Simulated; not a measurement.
Input and command of a calculation (plane waves; scalar-relativistic PAW potentials unless the input names others):

```yaml
crystal:
  lattice:
    - [5.0580542688, 0.0, 0.0]
    - [0.0, 5.0580542688, 0.0]
    - [0.0, 0.0, 5.0580542688]
  atoms:
    - { symbol: Na, position: [0.0, 0.0, 0.0] }
    - { symbol: Hf, position: [0.5, 0.0, 0.0] }
    - { symbol: Hf, position: [0.0, 0.5, 0.0] }
    - { symbol: Hf, position: [0.0, 0.0, 0.5] }
basis:
  ecutrho_ratio: 4
kpoints:
  mp_grid: { grid: [10, 10, 10] }
hamiltonian:
  xc: r2scan
scf:
  occupations: { method: gaussian, width: 0.1 }
output:
  forces: true
  eigenvalues: true
  stress: true
relax:
  adjacent_minimum: "off"
  f_tol: 0.01
  max_steps: 80
  cell: { stress_tol: 0.05 }
```

```bash
dft run input.yaml --threads 1 --pin off --max-ram 2560MiB --backend cpu --events-out ev --progress --plain --runs-dir out
```

Abridged log:
```
Basis set: ecut = 500 eV, 3287 PW (Γ), exchange–correlation on 160×160×160 points (64 copies of the dense FFT grid, shifted against one another)
Bands: 53, of which v1, the nominal top of the filled ones, is band 44 counted from 1 (43 counted from 0)
Symmetry: 48 space group operations
k-points: 56 of 1000
SCF iter   1: F=—  HF=-48677.013903 eV  |F-HF|=—  |Δ(HF+E_count)|=         —  Δρ=1.20e-2  dr2=1.31e-1  dr2_τ=6.46e-2  ethr=1.77e-3  ⟨swp⟩=4.4  Hψ=9021  notcnv=0
SCF iter   2: F=—  HF=-48677.198877 eV  |F-HF|=—  |Δ(HF+E_count)|=   1.85e-1  Δρ=7.77e-3  dr2=7.51e-2  dr2_τ=1.06e-2  ethr=1.50e-4  ⟨swp⟩=2.0  Hψ=6250  notcnv=0  defer=134
SCF iter   3: F=—  HF=-48677.106330 eV  |F-HF|=—  |Δ(HF+E_count)|=   9.25e-2  Δρ=3.14e-3  dr2=1.09e-2  dr2_τ=1.59e-3  ethr=8.63e-5  ⟨swp⟩=2.0  Hψ=5668  notcnv=0  defer=134
SCF iter   4: F=—  HF=-48677.102344 eV  |F-HF|=—  |Δ(HF+E_count)|=   3.99e-3  Δρ=7.85e-4  dr2=8.78e-4  dr2_τ=9.90e-6  ethr=1.26e-5  ⟨swp⟩=2.0  Hψ=5270  notcnv=0  defer=134
SCF iter   5: F=—  HF=-48677.102594 eV  |F-HF|=—  |Δ(HF+E_count)|=   2.50e-4  Δρ=2.37e-4  dr2=5.51e-5  dr2_τ=1.29e-6  ethr=1.01e-6  ⟨swp⟩=2.0  Hψ=5103  notcnv=0  defer=134
SCF iter   6: F=—  HF=-48677.102601 eV  |F-HF|=—  |Δ(HF+E_count)|=   7.10e-6  Δρ=9.67e-5  dr2=1.20e-5  dr2_τ=1.39e-7  ethr=6.33e-8  ⟨swp⟩=2.0  Hψ=5155  notcnv=0  defer=134
SCF iter   7: F=—  HF=-48677.102601 eV  |F-HF|=—  |Δ(HF+E_count)|=   7.97e-8  Δρ=1.78e-5  dr2=5.47e-7  dr2_τ=1.98e-8  ethr=1.37e-8  ⟨swp⟩=2.0  Hψ=5111  notcnv=0  defer=134
SCF iter   8: F=-48677.102601 eV  HF=-48677.102601 eV  |F-HF|=1.28e-8  |Δ(HF+E_count)|=   2.18e-7  Δρ=3.76e-6  dr2=1.56e-8  dr2_τ=1.95e-9  ethr=1.15e-10  ⟨swp⟩=9.9  Hψ=13097  notcnv=0
SCF 1 converged in 8 iterations: F = -48677.102601 eV  dr2 = 1.56e-8
relax step   1: F+E_penalty+E_count = -48677.10260115 eV  Δ(F+E_penalty+E_count) = +0.000e0 eV  max|allowed force component| = 2.441e-29 eV/Å  Δτ_max = 0.0000 Å  P = -0.565 GPa  Ω = 129.405 Å³  (8 SCF iters, dr2 threshold 1.00e-7 eV, accepted)
Crystal: 4 atoms, lattice volume = 127.478 Å³
Basis set: ecut = 500 eV, 3239 PW (Γ), exchange–correlation on 160×160×160 points (64 copies of the dense FFT grid, shifted against one another)
Initial density: handed on by an earlier stage of this run
Initial wavefunctions: those handed on with the density
   ...
SCF iter   4: F=—  HF=-48677.105886 eV  |F-HF|=—  |Δ(HF+E_count)|=   1.31e-6  Δρ=6.00e-5  dr2=4.33e-6  dr2_τ=1.62e-7  ethr=2.24e-8  ⟨swp⟩=2.0  Hψ=5237  notcnv=0
SCF iter   5: F=—  HF=-48677.105886 eV  |F-HF|=—  |Δ(HF+E_count)|=   1.53e-8  Δρ=2.08e-5  dr2=5.42e-7  dr2_τ=1.00e-7  ethr=4.98e-9  ⟨swp⟩=2.0  Hψ=5393  notcnv=0
SCF iter   6: F=-48677.105885 eV  HF=-48677.105886 eV  |F-HF|=1.78e-7  |Δ(HF+E_count)|=   1.71e-7  Δρ=9.04e-6  dr2=9.23e-8  dr2_τ=1.07e-8  ethr=4.60e-10  ⟨swp⟩=5.7  Hψ=11976  notcnv=0
SCF 2 converged in 6 iterations: F = -48677.105885 eV  dr2 = 9.23e-8
relax step   2: F+E_penalty+E_count = -48677.10588543 eV  Δ(F+E_penalty+E_count) = -3.284e-3 eV  max|allowed force component| = 1.089e-29 eV/Å  Δτ_max = 0.0000 Å  P = +0.049 GPa  Ω = 127.478 Å³  energy of the carried Pulay correction = +1.372e-4 eV  (6 SCF iters, dr2 threshold 4.00e-7 eV, accepted)
Initial wavefunctions: pseudopotential atomic-orbital guess (no wavefunctions were taken with the density)
SCF iter   1: F=—  HF=-48677.105747 eV  |F-HF|=—  |Δ(HF+E_count)|=         —  Δρ=1.15e-5  dr2=9.60e-8  dr2_τ=5.63e-8  ethr=2.34e-8  ⟨swp⟩=4.1  Hψ=18486  notcnv=0
SCF iter   2: F=—  HF=-48677.105752 eV  |F-HF|=—  |Δ(HF+E_count)|=   4.97e-6  Δρ=8.56e-6  dr2=8.06e-8  dr2_τ=1.60e-8  ethr=1.10e-10  ⟨swp⟩=2.6  Hψ=5686  notcnv=0
SCF iter   3: F=—  HF=-48677.105752 eV  |F-HF|=—  |Δ(HF+E_count)|=   1.16e-7  Δρ=1.93e-6  dr2=7.74e-9  dr2_τ=2.17e-10  ethr=9.27e-11  ⟨swp⟩=2.0  Hψ=5410  notcnv=0
SCF iter   4: F=—  HF=-48677.105752 eV  |F-HF|=—  |Δ(HF+E_count)|=   1.21e-9  Δρ=1.15e-6  dr2=8.45e-10  dr2_τ=2.72e-11  ethr=8.89e-12  ⟨swp⟩=2.0  Hψ=5307  notcnv=0
SCF iter   5: F=-48677.105752 eV  HF=-48677.105752 eV  |F-HF|=1.46e-11  |Δ(HF+E_count)|=  2.91e-11  Δρ=2.17e-7  dr2=3.51e-11  dr2_τ=2.52e-12  ethr=1.00e-12  ⟨swp⟩=4.4  Hψ=14382  notcnv=0
SCF 3 converged in 5 iterations: F = -48677.105752 eV  dr2 = 3.51e-11
SCF converged after 5 iterations
Free energy (F): -48677.105752 eV
Harris-Foulkes:  -48677.105752 eV  (|F-HF|=1.46e-11)
Internal energy: -48677.081904 eV  (E = F + TS)
E sigma→0 (E₀):  -48677.093828 eV
Entropy (-TS):   -0.023848 eV (-5.962 meV/atom)
Fermi energy:    10.068468 eV
--- Forces (eV/Å), atoms counted from 1 ---
  atom   1  Na     0.00000000     0.00000000     0.00000000
  atom   2  Hf     0.00000000     0.00000000     0.00000000
  atom   3  Hf     0.00000000     0.00000000     0.00000000
  atom   4  Hf     0.00000000     0.00000000     0.00000000
--- Stress (GPa, compression-positive) ---
        0.047465       0.000000       0.000000
        0.000000       0.047465       0.000000
        0.000000       0.000000       0.047465
  P = ⅓ Tr σ = 0.0475 GPa (0.475 kbar)
--- Relaxed structure (2 steps of the walk, 2 accepted, 1 SCFs on fresh bases) ---
  F+E_penalty+E_count = -48677.10575222 eV   max|allowed force component| = 7.995e-30 eV/Å   (the final SCF, on the basis selected at the relaxed cell)
  cell:  # Å, volume = 127.4777 Å³
    - [5.03281991, 0.0, 0.0]
    - [0.0, 5.03281991, 0.0]
    - [0.0, 0.0, 5.03281991]
  atoms:
    - { symbol: Na, position: [0.0, 0.0, 0.0] }
    - { symbol: Hf, position: [0.5, 0.0, 0.0] }
    - { symbol: Hf, position: [0.0, 0.5, 0.0] }
    - { symbol: Hf, position: [0.0, 0.0, 0.5] }
```

Apart from outputs and empty bands, the input differs from a reference run on usual settings in basis.ecutrho_ratio: not typed → 4; hamiltonian.xc: "pbe" → "r2scan"; basis.ecutwfc: 420 → not typed. The reference, at the same start, ended its own course with a relaxed volume of 32.72 Å³/atom, pressure -0.02 GPa, largest force 0.000 eV/Å, no gap on the mesh. This run converged in 19 SCF iterations over all its steps (reference: 19) with a total energy on another zero, a relaxed volume of 31.87 Å³/atom, pressure 0.05 GPa, largest force 0.000 eV/Å, no gap on the mesh.

It took 2.6 min on 1 thread of Arm Neoverse V2, on a shared host, peak memory 0.86 GiB.